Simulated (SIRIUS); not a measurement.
# NbC (Pm-3m) in SIRIUS: equation of state

Aim: energy against volume of NbC in PBE, for its equilibrium volume and stiffness.

Program: SIRIUS 7.12.0. These are calculated values, not measurements. Logs are shortened: lines on timing, memory, paths and dates and some standing lists are left out, and cuts for length are marked. The log counts tension as positive stress, the text compression.

**1. Starting point**

The structure is cubic, space group Pm-3m (No. 221). Conventional cell: a = 2.790 Å, b = 2.790 Å, c = 2.790 Å, α = 90.00°, β = 90.00°, γ = 90.00°. Around Nb (site symmetry m-3m) lie 8 C at 2.42 Å. Around C (site symmetry m-3m) lie 8 Nb at 2.42 Å.

The cell was built by a generator and needn't be a form met in nature.

**2. Equation of state, PBE, 10.21 Å³/atom (volume scaled by 0.94)**

sirius.json reads:

```json
{
  "control": {
    "processing_unit": "cpu",
    "std_evp_solver_name": "lapack",
    "gen_evp_solver_name": "lapack",
    "verbosity": 2,
    "print_forces": false,
    "ortho_rf": true,
    "use_second_variation": true,
    "rmt_max": 3.0,
    "num_bands_to_print": 18,
    "save_wf": true
  },
  "parameters": {
    "electronic_structure_method": "full_potential_lapwlo",
    "xc_functionals": ["XC_GGA_X_PBE", "XC_GGA_C_PBE"],
    "core_relativity": "dirac",
    "valence_relativity": "iora",
    "num_fv_states": 18,
    "smearing": "fermi_dirac",
    "smearing_width": 0.0018374661,
    "pw_cutoff": 22,
    "gk_cutoff": 4.28,
    "lmax_apw": 12,
    "lmax_rho": 8,
    "lmax_pot": 8,
    "num_mag_dims": 0,
    "auto_rmt": 0,
    "ngridk": [10, 10, 10],
    "shiftk": [0, 0, 0],
    "num_dft_iter": 80,
    "energy_tol": 1e-07,
    "density_tol": 1e-05,
    "use_symmetry": true
  },
  "settings": {"tol_ne": 1e-10},
  "iterative_solver": {"type": "exact"},
  "mixer": {"type": "anderson", "beta": 0.5, "max_history": 8},
  "unit_cell": {
    "lattice_vectors": [[5.1647995535, 0.0, 0.0], [0.0, 5.1647995535, 0.0], [0.0, 0.0, 5.1647995535]],
    "atom_types": ["C", "Nb"],
    "atom_files": {"C": "C.json", "Nb": "Nb.json"},
    "atoms": {"C": [[0.5, 0.5, 0.5]], "Nb": [[0.0, 0.0, 0.0]]}
  }
}
```

C.json reads:

```json
{
  "name": "carbon",
  "symbol": "C",
  "number": 6,
  "mass": 12.0107,
  "rmin": 1e-06,
  "rmt": 1.59,
  "nrmt": 800,
  "rinf": 14.98,
  "core": "1s",
  "valence": [
    {"basis": [{"enu": 0.3, "dme": 0, "n": 0, "auto": 0}, {"enu": 0.3, "dme": 1, "n": 0, "auto": 0}]},
    {"l": 0, "n": 1, "basis": [{"enu": 0.299, "dme": 0, "n": 0, "auto": 0}]},
    {"l": 1, "n": 2, "basis": [{"enu": 0.4, "dme": 0, "n": 0, "auto": 0}]},
    {"l": 2, "n": 3, "basis": [{"enu": 0.4, "dme": 0, "n": 0, "auto": 0}]},
    {"l": 3, "n": 4, "basis": [{"enu": 0.4, "dme": 0, "n": 0, "auto": 0}]}
  ],
  "lo": [
    {"l": 0, "basis": [{"enu": 0.299, "dme": 0, "n": 0, "auto": 0}, {"enu": 0.299, "dme": 1, "n": 0, "auto": 0}]},
    {"l": 0, "basis": [{"enu": 0.299, "dme": 1, "n": 0, "auto": 0}, {"enu": 0.299, "dme": 2, "n": 0, "auto": 0}]},
    {
      "l": 0,
      "basis": [{"enu": 0.299, "dme": 0, "n": 0, "auto": 0}, {"enu": 5.0456, "dme": 0, "n": 0, "auto": 0}]
    },
    {"l": 1, "basis": [{"enu": 0.4, "dme": 0, "n": 0, "auto": 0}, {"enu": 0.4, "dme": 1, "n": 0, "auto": 0}]},
    {"l": 1, "basis": [{"enu": 0.4, "dme": 1, "n": 0, "auto": 0}, {"enu": 0.4, "dme": 2, "n": 0, "auto": 0}]},
    {"l": 1, "basis": [{"enu": 0.4, "dme": 0, "n": 0, "auto": 0}, {"enu": 5.8586, "dme": 0, "n": 0, "auto": 0}]},
    {"l": 2, "basis": [{"enu": 0.4, "dme": 0, "n": 0, "auto": 0}, {"enu": 0.4, "dme": 1, "n": 0, "auto": 0}]},
    {"l": 2, "basis": [{"enu": 0.4, "dme": 1, "n": 0, "auto": 0}, {"enu": 0.4, "dme": 2, "n": 0, "auto": 0}]},
    {"l": 2, "basis": [{"enu": 0.4, "dme": 0, "n": 0, "auto": 0}, {"enu": 6.5706, "dme": 0, "n": 0, "auto": 0}]},
    {"l": 3, "basis": [{"enu": 0.4, "dme": 0, "n": 0, "auto": 0}, {"enu": 0.4, "dme": 1, "n": 0, "auto": 0}]}
  ],
  "free_atom": [... radial grid and density of the free atom, the start of the SCF ...]
}
```

Nb.json reads:

```json
{
  "name": "niobium",
  "symbol": "Nb",
  "number": 41,
  "mass": 92.90638,
  "rmin": 1e-06,
  "rmt": 2.54,
  "nrmt": 800,
  "rinf": 17.91,
  "core": "1s2s2p3s3p3d",
  "valence": [
    {"basis": [{"enu": 0.3, "dme": 0, "n": 0, "auto": 0}, {"enu": 0.3, "dme": 1, "n": 0, "auto": 0}]},
    {"l": 0, "n": 1, "basis": [{"enu": 0.4, "dme": 0, "n": 0, "auto": 0}]},
    {"l": 1, "n": 2, "basis": [{"enu": 0.4, "dme": 0, "n": 0, "auto": 0}]},
    {"l": 2, "n": 3, "basis": [{"enu": 0.4, "dme": 0, "n": 0, "auto": 0}]},
    {"l": 3, "n": 4, "basis": [{"enu": 0.4, "dme": 0, "n": 0, "auto": 0}]}
  ],
  "lo": [
    {"l": 0, "basis": [{"enu": 0.4, "dme": 0, "n": 0, "auto": 0}, {"enu": 0.4, "dme": 1, "n": 0, "auto": 0}]},
    {
      "l": 0,
      "basis": [{"enu": -1.6246, "dme": 0, "n": 4, "auto": 1}, {"enu": -1.6246, "dme": 1, "n": 4, "auto": 1}]
    },
    {"l": 0, "basis": [{"enu": -1.6246, "dme": 1, "n": 4, "auto": 1}, {"enu": 0.4, "dme": 0, "n": 0, "auto": 0}]},
    {"l": 0, "basis": [{"enu": 0.4, "dme": 0, "n": 0, "auto": 0}, {"enu": 2.88, "dme": 0, "n": 0, "auto": 0}]},
    {"l": 1, "basis": [{"enu": 0.4, "dme": 0, "n": 0, "auto": 0}, {"enu": 0.4, "dme": 1, "n": 0, "auto": 0}]},
    {
      "l": 1,
      "basis": [{"enu": -0.7522, "dme": 0, "n": 4, "auto": 1}, {"enu": -0.7522, "dme": 1, "n": 4, "auto": 1}]
    },
    {"l": 1, "basis": [{"enu": -0.7522, "dme": 1, "n": 4, "auto": 1}, {"enu": 0.4, "dme": 0, "n": 0, "auto": 0}]},
    {"l": 1, "basis": [{"enu": 0.4, "dme": 0, "n": 0, "auto": 0}, {"enu": 3.252, "dme": 0, "n": 0, "auto": 0}]},
    {"l": 2, "basis": [{"enu": 0.4, "dme": 0, "n": 0, "auto": 0}, {"enu": 0.4, "dme": 1, "n": 0, "auto": 0}]},
    {"l": 2, "basis": [{"enu": 0.4, "dme": 1, "n": 0, "auto": 0}, {"enu": 0.4, "dme": 2, "n": 0, "auto": 0}]},
    {"l": 2, "basis": [{"enu": 0.4, "dme": 0, "n": 0, "auto": 0}, {"enu": 2.818, "dme": 0, "n": 0, "auto": 0}]},
    {"l": 3, "basis": [{"enu": 0.4, "dme": 0, "n": 0, "auto": 0}, {"enu": 0.4, "dme": 1, "n": 0, "auto": 0}]},
    {"l": 3, "basis": [{"enu": 0.4, "dme": 0, "n": 0, "auto": 0}, {"enu": 3.097, "dme": 0, "n": 0, "auto": 0}]}
  ],
  "free_atom": [... radial grid and density of the free atom, the start of the SCF ...]
}
```

sirius_start.json reads:

```json
{
  "control": {
    "processing_unit": "cpu",
    "std_evp_solver_name": "lapack",
    "gen_evp_solver_name": "lapack",
    "verbosity": 1,
    "print_forces": false,
    "ortho_rf": true,
    "use_second_variation": true,
    "rmt_max": 3.0,
    "num_bands_to_print": 18,
    "save_wf": false
  },
  "parameters": {
    "electronic_structure_method": "full_potential_lapwlo",
    "xc_functionals": ["XC_LDA_X", "XC_LDA_C_PW"],
    "core_relativity": "dirac",
    "valence_relativity": "iora",
    "num_fv_states": 18,
    "smearing": "fermi_dirac",
    "smearing_width": 0.0055123983,
    "pw_cutoff": 22,
    "gk_cutoff": 3.42,
    "lmax_apw": 12,
    "lmax_rho": 8,
    "lmax_pot": 8,
    "num_mag_dims": 0,
    "auto_rmt": 0,
    "ngridk": [4, 4, 4],
    "shiftk": [0, 0, 0],
    "num_dft_iter": 30,
    "energy_tol": 0.01,
    "density_tol": 0.05,
    "use_symmetry": true
  },
  "settings": {"tol_ne": 1e-10},
  "iterative_solver": {"type": "exact"},
  "mixer": {"type": "anderson", "beta": 0.5, "max_history": 8},
  "unit_cell": {
    "lattice_vectors": [[5.1647995535, 0.0, 0.0], [0.0, 5.1647995535, 0.0], [0.0, 0.0, 5.1647995535]],
    "atom_types": ["C", "Nb"],
    "atom_files": {"C": "C.json", "Nb": "Nb.json"},
    "atoms": {"C": [[0.5, 0.5, 0.5]], "Nb": [[0.0, 0.0, 0.0]]}
  }
}
```

Potentials or basis: all-electron FP-LAPW, apw+lo standard.

The run is started by

```sh
$ OMP_NUM_THREADS=1 sirius.scf --input=sirius_start.json --output=start.json
$ OMP_NUM_THREADS=1 sirius.scf --input=sirius.json --output=output.json --task=1
```

Log:

```text
[info] SIRIUS version : 7.12.0
[info] number of MPI ranks           : 1
[info] MPI grid                      : 1 1
[info] maximum number of OMP threads : 1
[fft] FFT context for density and potential
[fft] =====================================
[fft]   plane wave cutoff                     : 22
[fft]   grid size                             : 40 40 40   total : 64000
[fft]   grid limits                           : -19 20   -19 20   -19 20
[fft]   number of G-vectors within the cutoff : 24837
[fft]   number of G-shells                    : 687
[fft] FFT context for coarse grid
[fft] =====================================
[fft]   plane wave cutoff                     : 8.56
[fft]   grid size                             : 18 18 18   total : 5832
[fft]   grid limits                           : -8 9   -8 9   -8 9
[fft]   number of G-vectors within the cutoff : 1419
[fft]   number of G-shells                    : 58
[unit cell] lattice vectors
[unit cell]   a1 :       5.1647995535      0.0000000000      0.0000000000
[unit cell]   a2 :       0.0000000000      5.1647995535      0.0000000000
[unit cell]   a3 :       0.0000000000      0.0000000000      5.1647995535
[unit cell] reciprocal lattice vectors
[unit cell]   b1 :       1.2165400113      0.0000000000      0.0000000000
[unit cell]   b2 :       0.0000000000      1.2165400113      0.0000000000
[unit cell]   b3 :       0.0000000000      0.0000000000      1.2165400113
[unit cell] unit cell volume :       137.77182568 [a.u.^3]
[unit cell] 1/sqrt(omega)    :         0.08519612
[unit cell] MT volume        :        85.47956519 (62.04%)
[unit cell] IT volume        :        52.29226049 (37.96%)
[unit cell] number of atom types : 2
[unit cell] type id : 0 symbol :  C mt_radius :   1.590000 num_atoms : 1
[unit cell] type id : 1 symbol : Nb mt_radius :   2.540000 num_atoms : 1
[unit cell] total number of atoms : 2
[unit cell] number of symmetry classes : 2
[unit cell] atom id  type id  class id             position                      vector_field
[unit cell] ------------------------------------------------------------------------------------------
[unit cell]      0        0        0      0.50000   0.50000   0.50000      0.00000   0.00000   0.00000
[unit cell]      1        1        1      0.00000   0.00000   0.00000      0.00000   0.00000   0.00000
[unit cell] atom id         position (Cartesian, a.u.)
[unit cell] ---------------------------------------------
[unit cell]      0       2.582400    2.582400    2.582400
[... 366 lines left out ...]
[diagonalize] ik:    3   -1.510643   -0.649496   -0.607264   -0.607264    0.071827    0.312812    0.395101    0.447499    0.447499    0.594882    0.670184    0.743982    0.743982    0.933014    0.937349    1.179762    1.179762    1.205550
[diagonalize] ik:    4   -1.508875   -0.662927   -0.605788   -0.605788    0.109807    0.262850    0.406978    0.425512    0.425512    0.668473    0.675010    0.773068    0.773068    0.883418    0.951973    1.125910    1.125910    1.139248
[diagonalize] ...
[diagonalize] ik:   51   -1.497435   -0.651369   -0.651369   -0.632388    0.135522    0.274179    0.274179    0.360230    0.591812    0.708936    0.708936    0.757027    0.797559    0.967847    0.981071    0.981071    1.392205    1.421680
[diagonalize] ik:   52   -1.497076   -0.646367   -0.645235   -0.645235    0.151752    0.258413    0.258413    0.345898    0.669859    0.669859    0.689883    0.803299    0.803299    0.926210    0.987391    0.987391    1.403538    1.403538
[diagonalize] ik:   53   -1.496454   -0.649971   -0.645107   -0.644373    0.161275    0.249282    0.255669    0.321743    0.675286    0.695729    0.744445    0.780403    0.823828    0.934303    0.939819    0.962789    1.408122    1.414232
[diagonalize] ik:   54   -1.495836   -0.649065   -0.649065   -0.643884    0.175708    0.247058    0.247058    0.290324    0.691576    0.759286    0.776358    0.776358    0.820805    0.918601    0.919075    0.919075    1.385714    1.477199
[diagonalize] ik:   55   -1.495221   -0.648175   -0.648175   -0.648175    0.218342    0.237623    0.237623    0.237623    0.760159    0.760159    0.828272    0.828272    0.828272    0.868225    0.868225    0.868225    1.355922    1.522323
[generate_core_charge_density] atom class : 0
[generate_core_charge_density]   n,l,k : 1 0 1  energy :          -9.27309414
[generate_core_charge_density] atom class : 1
[generate_core_charge_density]   n,l,k : 1 0 1  energy :        -690.25847464
[generate_core_charge_density]   n,l,k : 2 0 1  energy :         -95.98057049
[generate_core_charge_density]   n,l,k : 2 1 1  energy :         -88.02787460
[generate_core_charge_density]   n,l,k : 2 1 2  energy :         -84.50781844
[generate_core_charge_density]   n,l,k : 3 0 1  energy :         -15.47915137
[generate_core_charge_density]   n,l,k : 3 1 1  energy :         -12.48520607
[generate_core_charge_density]   n,l,k : 3 1 2  energy :         -11.91504480
[generate_core_charge_density]   n,l,k : 3 2 2  energy :          -6.63001774
[generate_core_charge_density]   n,l,k : 3 2 3  energy :          -6.52387715
[... 25 lines left out ...]
[find] valence_eval_sum               :      -3.74944415
[find] core_eval_sum                  :   -2274.18575816
[find] kinetic energy                 :    3992.32235726
[find] enuc                           :   -4672.30283502
[find] <rho|V^{XC}>                   :    -162.25257407
[find] <rho|E^{XC}>                   :    -124.56405674
[find] <mag|B^{XC}>                   :       0.00000000
[find] <rho|V^{H}>                    :   -6108.00498552
[find] smearing (-TS)                 :      -0.00034215
[find] SCF correction                 :      -0.00000829
[find] Total energy                   :   -3858.54703555 (Ha),   -7717.09407110 (Ry)
[find] Free energy (E-TS)             :   -3858.54737770 (Ha),   -7717.09475539 (Ry)
[find] band gap (eV)                  :       0.00000000
[find] Efermi                         :       0.49828838
[find] iteration : 8, RMS (target) : 1.1305e-06 (1.0000e-05) , energy difference (target) : 2.7769e-08 (1.0000e-07)
[find] converged after 9 SCF iterations!
Warning in function "check_num_electrons" at src/density/density.cpp:1179
wrong number of electrons
  obtained value : 47
  target value : 47
  difference : 2.64733e-05
  total core leakage : 2.45545e-05
    atom class : 0, core leakage : 2.30403e-05
    atom class : 1, core leakage : 1.51425e-06
[find] Charges and magnetic moments
[find] --------------------------------------------------------------------------------
[find] atom      charge    core leakage
[find] --------------------------------------------------------------------------------
[find]    0    4.637260    2.304027e-05
[find]    1   39.492209    1.514254e-06
[find] total core leakage    : 2.45545230e-05
[find] interstitial charge   : 2.870505
[find] total charge          : 46.999974
[find] Energy
[find] --------------------------------------------------------------------------------
[find] valence_eval_sum               :      -3.74944415
[find] core_eval_sum                  :   -2274.18575816
[find] kinetic energy                 :    3992.32235726
[find] enuc                           :   -4672.30283502
[find] <rho|V^{XC}>                   :    -162.25257407
[find] <rho|E^{XC}>                   :    -124.56405674
[find] <mag|B^{XC}>                   :       0.00000000
[find] <rho|V^{H}>                    :   -6108.00498552
[find] smearing (-TS)                 :      -0.00034215
[find] SCF correction                 :      -0.00000829
[find] Total energy                   :   -3858.54703555 (Ha),   -7717.09407110 (Ry)
[find] Free energy (E-TS)             :   -3858.54737770 (Ha),   -7717.09475539 (Ry)
[find] band gap (eV)                  :       0.00000000
[find] Efermi                         :       0.49828838
```

It took 58 s on 1 thread of Arm Neoverse V2, shared host; peak memory 0.51 GiB.

What came out:

| Quantity | Value |
| --- | --- |
| Free energy | -104996.4230 eV |
| Band gap on the k mesh | none (metal or under the smearing width) |
| All electrons inside the program's atomic spheres | Nb 39.49; C 4.64 (radii C 1.59, Nb 2.54 bohr) |

(Part 1 of 3 ends here.)
